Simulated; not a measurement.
## Structure optimisation: lithium, simple cubic

All numbers below come from DFT, BLYP, plane waves (420 eV) with PAW, scalar-relativistic. The PAW files were generated under PBE, with cores re-solved for the functional.

k-point mesh 11×11×11, Fermi-Dirac smearing 0.1 eV, no spin polarisation. Cell and atoms relax.

Starting structure:

```
Li
1.0
     2.85771    0.00000    0.00000
     0.00000    2.85771    0.00000
     0.00000    0.00000    2.85771
Li
1
Direct
  0.00000 0.00000 0.00000
```

Question: What cell does the relaxation end in?

Answer: Pm-3m with a = 2.726 Å; 20.26 Å³ per atom against 23.34 at the start (-13.2 %).

Question: How much energy does the relaxation gain?

Answer: 14.4 meV per atom.

Path of the relaxation (the plane waves are chosen anew near the end, which can shift the energy a little):

```json
{"step": "0", "E − E(final) (meV/atom)": "14.39", "V (Å³/atom)": "23.338", "P (GPa)": "-1.33", "max force (eV/Å)": "0.000"}
{"step": "1", "E − E(final) (meV/atom)": "6.16", "V (Å³/atom)": "22.187", "P (GPa)": "-0.94", "max force (eV/Å)": "0.000"}
{"step": "2", "E − E(final) (meV/atom)": "0.17", "V (Å³/atom)": "19.835", "P (GPa)": "0.23", "max force (eV/Å)": "0.000"}
{"step": "3", "E − E(final) (meV/atom)": "-0.08", "V (Å³/atom)": "20.259", "P (GPa)": "-0.03", "max force (eV/Å)": "0.000"}
{"step": "4", "E − E(final) (meV/atom)": "0.00", "V (Å³/atom)": "20.259", "P (GPa)": "-0.03", "max force (eV/Å)": "0.000"}
```

Run time: the BLYP relaxation behind this needed 1.3 s of wall time on 2 threads (processor not recorded). The program was a development build.
